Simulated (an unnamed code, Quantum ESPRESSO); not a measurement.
# C6 chain between two Sb chains: ballistic transmission, part 2 of 4

How well does the junction conduct in the ballistic limit? It is: C6 chain between two Sb chains.

Quantum ESPRESSO 7.5; plane-wave DFT, PBE, GBRV ultrasoft pseudopotentials; cross-check by the unnamed code with PAW datasets.

So far. Step 2 (Ground state): The run needed 25 iterations to bring the estimated error under 1e-07 Ry; the largest force on any atom, held or free, is 3.47 eV/Å.

### Step 3. The open system

Level of this step: transmission by pwcond, lead and junction from one cell; plane-wave DFT, PBE, GBRV ultrasoft pseudopotentials (Quantum ESPRESSO).

prefixt takes both regions from one run: the lead from 0 to bdl, the scattering region from bdl to bds (units of alat). ikind = 1 puts the same lead on both sides. The program's T_tot counts both spins in a run without spin; the tables below give T per spin.

Input file cond.in:

```
&inputcond
  outdir = './out'
  prefixt = 'scf'
  tran_file = 'cond.dat'
  bdl = 0.7333333333
  bds = 3.9413333333
  ikind = 1
  ewind = 4.0
  epsproj = 1e-05
  nz1 = 7
  energy0 = 2.0
  denergy = -0.1
/
1
  0.00000000 0.00000000 1.00000000
41
```

Launch:

```
$ OMP_NUM_THREADS=1 mpirun -n 2 pwcond.x -in cond.in > cond.out
```

Output:

```text
[banner, memory and clock lines left out]
Program PWCOND v.7.5 starts

          URL

     ./out/scf.save/

     IMPORTANT: XC functional enforced from input :
     Exchange-correlation= PBE
                           (   1   4   3   4   0   0   0)
     Any further DFT definition will be discarded
     Please, verify this is what you really want

     negative rho (up, down):  4.984E-04 0.000E+00
     Reading collected, re-writing distributed wavefunctions

===== INPUT FILE containing all the regions =====

     GEOMETRY:

     lattice parameter (alat)  =      14.1729  a.u.
     the volume                =   11220.7932 (a.u.)^3
     the cross section         =     200.8724 (a.u.)^2
     l of the unit cell        =       3.9413 (alat)
     number of atoms/cell      =           14
     number of atomic types    =            2

     crystal axes: (cart. coord. in units of alat)
               a(1) = (  1.0000  0.0000  0.0000 )
               a(2) = (  0.0000  1.0000  0.0000 )
               a(3) = (  0.0000  0.0000  3.9413 )

   Cartesian axes

     site n.     atom                  positions (alat units)
          1        Sb     tau(  1)=(  0.5000  0.5000  3.9413  )
          2        Sb     tau(  2)=(  0.5000  0.5000  0.3667  )
          3        Sb     tau(  3)=(  0.5000  0.5000  0.7333  )
          4        Sb     tau(  4)=(  0.5000  0.5000  1.1000  )
          5        C      tau(  5)=(  0.5000  0.5000  1.3627  )
          6        C      tau(  6)=(  0.5000  0.5000  1.5267  )
          7        C      tau(  7)=(  0.5000  0.5000  1.7053  )
          8        C      tau(  8)=(  0.5000  0.5000  1.8693  )
          9        C      tau(  9)=(  0.5000  0.5000  2.0480  )
         10        C      tau( 10)=(  0.5000  0.5000  2.2120  )
         11        Sb     tau( 11)=(  0.5000  0.5000  2.4747  )
         12        Sb     tau( 12)=(  0.5000  0.5000  2.8413  )
         13        Sb     tau( 13)=(  0.5000  0.5000  3.2080  )
         14        Sb     tau( 14)=(  0.5000  0.5000  3.5747  )

     nr1s                      =           54
     nr2s                      =           54
     nr3s                      =          216
     nr1sx                     =           54
     nr2sx                     =           54
     nr3sx                     =          216
     nr1                       =           60
     nr2                       =           60
     nr3                       =          240
     nr1x                      =           60
     nr2x                      =           60
     nr3x                      =          240

 _______________________________
  Radii of nonlocal spheres:

     type       ibeta     ang. mom.          radius (alat units)
       Sb         1         0                    0.1484
       Sb         2         0                    0.1484
       Sb         3         1                    0.1484
       Sb         4         1                    0.1484
       Sb         5         2                    0.1484
       Sb         6         2                    0.1484
       C          1         0                    0.0930
       C          2         0                    0.0930
       C          3         1                    0.0930
       C          4         1                    0.0930
----- General information -----

--- T calc. with identical leads (ikind=1) ---

     nrx                       =           54
     nry                       =           54
     nz1                       =            7

     energy0               =         2.0E+00
     denergy               =        -1.0E-01
     nenergy               =         41
     ecut2d                =         3.4E+01
     ewind                 =         4.0E+00
     epsproj               =         1.0E-05

     number of k_|| points=    1
                       cryst. coord.
        k(    1) = (   0.0000000   0.0000000), wk =   1.0000000
----- Information about left/right lead -----

     nocros                   =           18
     noins                    =           18
     norb                     =           54
     norbf                    =          174
     nrz                      =           40

      iorb      type   ibeta   ang. mom.   m       position (alat)
        1        1       1        0        1   taunew(   1)=(  0.5000  0.5000  0.0000)
        2        1       2        0        1   taunew(   2)=(  0.5000  0.5000  0.0000)
        3        1       3        1        1   taunew(   3)=(  0.5000  0.5000  0.0000)
        4        1       3        1        2   taunew(   4)=(  0.5000  0.5000  0.0000)
        5        1       3        1        3   taunew(   5)=(  0.5000  0.5000  0.0000)
        6        1       4        1        1   taunew(   6)=(  0.5000  0.5000  0.0000)
        7        1       4        1        2   taunew(   7)=(  0.5000  0.5000  0.0000)
        8        1       4        1        3   taunew(   8)=(  0.5000  0.5000  0.0000)
        9        1       5        2        1   taunew(   9)=(  0.5000  0.5000  0.0000)
       10        1       5        2        2   taunew(  10)=(  0.5000  0.5000  0.0000)
       11        1       5        2        3   taunew(  11)=(  0.5000  0.5000  0.0000)
       12        1       5        2        4   taunew(  12)=(  0.5000  0.5000  0.0000)
       13        1       5        2        5   taunew(  13)=(  0.5000  0.5000  0.0000)
       14        1       6        2        1   taunew(  14)=(  0.5000  0.5000  0.0000)
       15        1       6        2        2   taunew(  15)=(  0.5000  0.5000  0.0000)
       16        1       6        2        3   taunew(  16)=(  0.5000  0.5000  0.0000)
       17        1       6        2        4   taunew(  17)=(  0.5000  0.5000  0.0000)
       18        1       6        2        5   taunew(  18)=(  0.5000  0.5000  0.0000)
       19        1       1        0        1   taunew(  19)=(  0.5000  0.5000  0.3667)
       20        1       2        0        1   taunew(  20)=(  0.5000  0.5000  0.3667)
       21        1       3        1        1   taunew(  21)=(  0.5000  0.5000  0.3667)
       22        1       3        1        2   taunew(  22)=(  0.5000  0.5000  0.3667)
       23        1       3        1        3   taunew(  23)=(  0.5000  0.5000  0.3667)
       24        1       4        1        1   taunew(  24)=(  0.5000  0.5000  0.3667)
       25        1       4        1        2   taunew(  25)=(  0.5000  0.5000  0.3667)
       26        1       4        1        3   taunew(  26)=(  0.5000  0.5000  0.3667)
       27        1       5        2        1   taunew(  27)=(  0.5000  0.5000  0.3667)
       28        1       5        2        2   taunew(  28)=(  0.5000  0.5000  0.3667)
       29        1       5        2        3   taunew(  29)=(  0.5000  0.5000  0.3667)
[...]
153        1       6        2        2   taunew( 153)=(  0.5000  0.5000  2.8413)
      154        1       6        2        3   taunew( 154)=(  0.5000  0.5000  2.8413)
      155        1       6        2        4   taunew( 155)=(  0.5000  0.5000  2.8413)
      156        1       6        2        5   taunew( 156)=(  0.5000  0.5000  2.8413)
      157        1       1        0        1   taunew( 157)=(  0.5000  0.5000  3.2080)
      158        1       2        0        1   taunew( 158)=(  0.5000  0.5000  3.2080)
      159        1       3        1        1   taunew( 159)=(  0.5000  0.5000  3.2080)
      160        1       3        1        2   taunew( 160)=(  0.5000  0.5000  3.2080)
      161        1       3        1        3   taunew( 161)=(  0.5000  0.5000  3.2080)
      162        1       4        1        1   taunew( 162)=(  0.5000  0.5000  3.2080)
      163        1       4        1        2   taunew( 163)=(  0.5000  0.5000  3.2080)
      164        1       4        1        3   taunew( 164)=(  0.5000  0.5000  3.2080)
      165        1       5        2        1   taunew( 165)=(  0.5000  0.5000  3.2080)
      166        1       5        2        2   taunew( 166)=(  0.5000  0.5000  3.2080)
      167        1       5        2        3   taunew( 167)=(  0.5000  0.5000  3.2080)
      168        1       5        2        4   taunew( 168)=(  0.5000  0.5000  3.2080)
      169        1       5        2        5   taunew( 169)=(  0.5000  0.5000  3.2080)
      170        1       6        2        1   taunew( 170)=(  0.5000  0.5000  3.2080)
      171        1       6        2        2   taunew( 171)=(  0.5000  0.5000  3.2080)
      172        1       6        2        3   taunew( 172)=(  0.5000  0.5000  3.2080)
      173        1       6        2        4   taunew( 173)=(  0.5000  0.5000  3.2080)
      174        1       6        2        5   taunew( 174)=(  0.5000  0.5000  3.2080)
 ngper, shell number =          545          70
 ngper, n2d =          545         148
---  E-Ef =    2.0000000  k =    0.0000000   0.0000000
---  ie =          1  ik =          1
 Nchannels of the left tip =            1
 Right moving states:
   k1(2pi/a)   k2(2pi/a)   E-Ef (eV)
   0.4948527   0.0000115   2.0000000
 Left moving states:
   k1(2pi/a)   k2(2pi/a)   E-Ef (eV)
  -0.4948528   0.0000115   2.0000000

 to transmit
 Band j to band i transmissions and reflections:
    j         i     |T_ij|^2    |R_ij|^2

    1 -->     1     0.00001     0.99999
   Total T_j, R_j =    0.00001  0.99999

E-Ef(ev), T(x2 spins) =    2.0000000   0.0000218
---  E-Ef =    1.9000000  k =    0.0000000   0.0000000
---  ie =          2  ik =          1
 Nchannels of the left tip =            3
 Right moving states:
   k1(2pi/a)   k2(2pi/a)   E-Ef (eV)
  -0.0635128   0.0000006   1.9000000
  -0.0635128   0.0000006   1.9000000
   0.4883638   0.0000116   1.9000000
 Left moving states:
   k1(2pi/a)   k2(2pi/a)   E-Ef (eV)
   0.0635128   0.0000006   1.9000000
   0.0635128   0.0000006   1.9000000
  -0.4883639   0.0000116   1.9000000

 to transmit
 Band j to band i transmissions and reflections:
    j         i     |T_ij|^2    |R_ij|^2

    1 -->     1     0.09583     0.00000
    1 -->     2     0.00000     0.90417
    1 -->     3     0.00000     0.00000
   Total T_j, R_j =    0.09583  0.90417

    2 -->     1     0.00000     0.90417
    2 -->     2     0.09583     0.00000
    2 -->     3     0.00000     0.00000
   Total T_j, R_j =    0.09583  0.90417

    3 -->     1     0.00000     0.00000
    3 -->     2     0.00000     0.00000
    3 -->     3     0.00001     0.99999
   Total T_j, R_j =    0.00001  0.99999

E-Ef(ev), T(x2 spins) =    1.9000000   0.3833555
---  E-Ef =    1.8000000  k =    0.0000000   0.0000000
---  ie =          3  ik =          1
 Nchannels of the left tip =            3
 Right moving states:
   k1(2pi/a)   k2(2pi/a)   E-Ef (eV)
  -0.0964338   0.0000007   1.8000000
  -0.0964338   0.0000007   1.8000000
   0.4819776   0.0000117   1.8000000
 Left moving states:
   k1(2pi/a)   k2(2pi/a)   E-Ef (eV)
   0.0964338   0.0000007   1.8000000
   0.0964338   0.0000007   1.8000000
  -0.4819777   0.0000117   1.8000000

 to transmit
 Band j to band i transmissions and reflections:
    j         i     |T_ij|^2    |R_ij|^2

    1 -->     1     0.19041     0.00363
    1 -->     2     0.00000     0.80596
    1 -->     3     0.00000     0.00000
   Total T_j, R_j =    0.19041  0.80959

    2 -->     1     0.00000     0.80596
    2 -->     2     0.19041     0.00363
    2 -->     3     0.00000     0.00000
   Total T_j, R_j =    0.19041  0.80959

    3 -->     1     0.00000     0.00000
    3 -->     2     0.00000     0.00000
    3 -->     3     0.00001     0.99999
   Total T_j, R_j =    0.00001  0.99999

E-Ef(ev), T(x2 spins) =    1.8000000   0.7616455
[... further energies and points left out ...]
---  E-Ef =   -1.8000000  k =    0.0000000   0.0000000
---  ie =         39  ik =          1
 Nchannels of the left tip =            1
 Right moving states:
   k1(2pi/a)   k2(2pi/a)   E-Ef (eV)
   0.2354773   0.0000156  -1.8000000
 Left moving states:
   k1(2pi/a)   k2(2pi/a)   E-Ef (eV)
  -0.2354773   0.0000156  -1.8000000

 to transmit
 Band j to band i transmissions and reflections:
    j         i     |T_ij|^2    |R_ij|^2

    1 -->     1     0.00001     0.99999
   Total T_j, R_j =    0.00001  0.99999

E-Ef(ev), T(x2 spins) =   -1.8000000   0.0000193
---  E-Ef =   -1.9000000  k =    0.0000000   0.0000000
---  ie =         40  ik =          1
 Nchannels of the left tip =            1
 Right moving states:
   k1(2pi/a)   k2(2pi/a)   E-Ef (eV)
   0.2278481   0.0000157  -1.9000000
 Left moving states:
   k1(2pi/a)   k2(2pi/a)   E-Ef (eV)
  -0.2278481   0.0000157  -1.9000000

 to transmit
 Band j to band i transmissions and reflections:
    j         i     |T_ij|^2    |R_ij|^2

    1 -->     1     0.00001     0.99999
   Total T_j, R_j =    0.00001  0.99999

E-Ef(ev), T(x2 spins) =   -1.9000000   0.0000197
---  E-Ef =   -2.0000000  k =    0.0000000   0.0000000
---  ie =         41  ik =          1
 Nchannels of the left tip =            1
 Right moving states:
   k1(2pi/a)   k2(2pi/a)   E-Ef (eV)
   0.2201505   0.0000158  -2.0000000
 Left moving states:
   k1(2pi/a)   k2(2pi/a)   E-Ef (eV)
  -0.2201506   0.0000158  -2.0000000

 to transmit
 Band j to band i transmissions and reflections:
    j         i     |T_ij|^2    |R_ij|^2

    1 -->     1     0.00001     0.99999
   Total T_j, R_j =    0.00001  0.99999

E-Ef(ev), T(x2 spins) =   -2.0000000   0.0000202
   T_tot     2.00000      0.21804E-04
   T_tot     1.90000      0.38336E+00
   T_tot     1.80000      0.76165E+00
   T_tot     1.70000      0.10779E+01
   T_tot     1.60000      0.13535E+01
   T_tot     1.50000      0.15975E+01
   T_tot     1.40000      0.18122E+01
   T_tot     1.30000      0.19976E+01
   T_tot     1.20000      0.21547E+01
   T_tot     1.10000      0.22868E+01
   T_tot     1.00000      0.24001E+01
   T_tot     0.90000      0.25021E+01
   T_tot     0.80000      0.26004E+01
   T_tot     0.70000      0.27006E+01
   T_tot     0.60000      0.28050E+01
   T_tot     0.50000      0.29115E+01
   T_tot     0.40000      0.30119E+01
   T_tot     0.30000      0.30928E+01
   T_tot     0.20000      0.31368E+01
   T_tot     0.10000      0.31285E+01
   T_tot    -0.00000      0.30623E+01
   T_tot    -0.10000      0.29494E+01
   T_tot    -0.20000      0.28272E+01
   T_tot    -0.30000      0.27826E+01
   T_tot    -0.40000      0.17584E+01
   T_tot    -0.50000      0.20319E+01
   T_tot    -0.60000      0.19959E+01
   T_tot    -0.70000      0.19574E+01
   T_tot    -0.80000      0.19334E+01
   T_tot    -0.90000      0.19072E+01
   T_tot    -1.00000      0.18438E+01
   T_tot    -1.10000      0.17073E+01
   T_tot    -1.20000      0.14909E+01
   T_tot    -1.30000      0.12242E+01
   T_tot    -1.40000      0.93219E+00
   T_tot    -1.50000      0.57708E+00
   T_tot    -1.60000      0.83431E-01
   T_tot    -1.70000      0.18887E-04
   T_tot    -1.80000      0.19280E-04
   T_tot    -1.90000      0.19716E-04
   T_tot    -2.00000      0.20193E-04

Note: The following floating-point exceptions are signalling: IEEE_UNDERFLOW_FLAG
Note: The following floating-point exceptions are signalling: IEEE_UNDERFLOW_FLAG
```

Numbers from this step:

```
lead channels at the Fermi level, one spin : 3
transmission at the Fermi level, one spin  : 1.531
conductance                                : 1.531 G₀
```

Per spin. Table of open channels by energy, zero at the Fermi level:

```
energy (eV)  open channels
      -2.00              1
      -1.80              1
      -1.60              3
      -1.40              3
      -1.20              3
      -1.00              3
      -0.90              3
      -0.70              3
      -0.50              3
      -0.30              3
      -0.10              3
       0.00              3
       0.10              3
       0.30              3
       0.50              3
       0.70              3
       0.90              3
       1.00              3
       1.20              3
       1.40              3
       1.60              3
       1.80              3
       2.00              1
```

Per spin. Transmission against energy, zero at the Fermi level:

energy (eV), transmission and a bar:
```
    -2.00       0.00 
    -1.90       0.00 
    -1.70       0.00 
    -1.60       0.04 #
    -1.40       0.47 #########
    -1.30       0.61 ############
    -1.20       0.75 ##############
    -1.00       0.92 ##################
    -0.90       0.95 ##################
    -0.80       0.97 ##################
    -0.60       1.00 ###################
    -0.50       1.02 ###################
    -0.30       1.39 ###########################
    -0.20       1.41 ###########################
    -0.10       1.47 ############################
     0.00       1.53 #############################
     0.10       1.56 ##############################
     0.20       1.57 ##############################
     0.30       1.55 ##############################
     0.50       1.46 ############################
     0.60       1.40 ###########################
     0.80       1.30 #########################
     0.90       1.25 ########################
     1.00       1.20 #######################
     1.20       1.08 #####################
     1.30       1.00 ###################
     1.40       0.91 #################
     1.60       0.68 #############
     1.70       0.54 ##########
     1.90       0.19 ####
     2.00       0.00
```

At no point does T exceed the number of channels.

(Part 2 of 4 ends here.)

[Logs are printed without paths, hosts, clocks, repeated set-up lines and the standing remarks that a program may print on its own settings, such as how far it seeks lower states.]

[Hosts, paths, dates, database ids (printed as entryN), source tags and the programs' standing remarks are cut or masked in the printed files.]

[Maps of the electrostatic potential energy from the unnamed code leave out the sawtooth potential of an applied field or a dipole correction, so their vacuum need not be flat; planar profiles and work functions include it.]
